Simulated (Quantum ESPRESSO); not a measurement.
The system is PtS.

```
Pt S
1.0
     4.09073    0.00000    0.00000
    -2.04537    3.54268    0.00000
     0.00000    0.00000    6.69968
Pt S
2 2
Direct
  0.66667 0.33333 0.00000
  0.33333 0.66667 0.50000
  0.66667 0.33333 0.62520
  0.33333 0.66667 0.12520
```

The cell comes from a database or a generator and needn't be the stable form of this composition.

Base run:

| Quantity | Value |
| --- | --- |
| Program | Quantum ESPRESSO 7.5 |
| Functional | RPBE |
| Potentials or basis | PseudoDojo 0.4.1 SR LDA stringent |
| Cutoff | 1034 eV |
| Density cutoff | 4136 eV |
| k mesh | 5 × 5 × 3 |
| Occupations | gaussian, width 0.05 eV |
| Spin | collinear spin, ferromagnetic start |
| Starting moments | [2.0, 2.0, 0.0, 0.0] μB |
| Hubbard terms | Pt d U = 4 eV |

Its results: band gap on the k mesh none (metal or under the smearing width); pressure -11.6 GPa; net moment 0.00 μB per cell; largest force 0.238 eV/Å.

Problem. The run is repeated on the same cell with these changes: functional from RPBE to PW91. What comes out?

Solution. Band gap on the k mesh none (metal or under the smearing width); pressure -13.6 GPa; net moment 0.00 μB per cell; largest force 0.232 eV/Å.

PW91 binds more tightly than RPBE, so the same cell stands under less pressure.

Caveats: the potentials were made for another functional, which shifts forces and pressure.

Wall times with 4 atoms in the input: PW91+U single point, 59 s; RPBE+U single point, 65 s. They ran on 2 MPI ranks of Arm Neoverse V2. Launch command: `OMP_NUM_THREADS=1 mpirun -n 2 pw.x -nk 2 -in pw.in > pw.out`. This isn't a like-for-like benchmark. The hosts were shared with other jobs, which can slow a run.
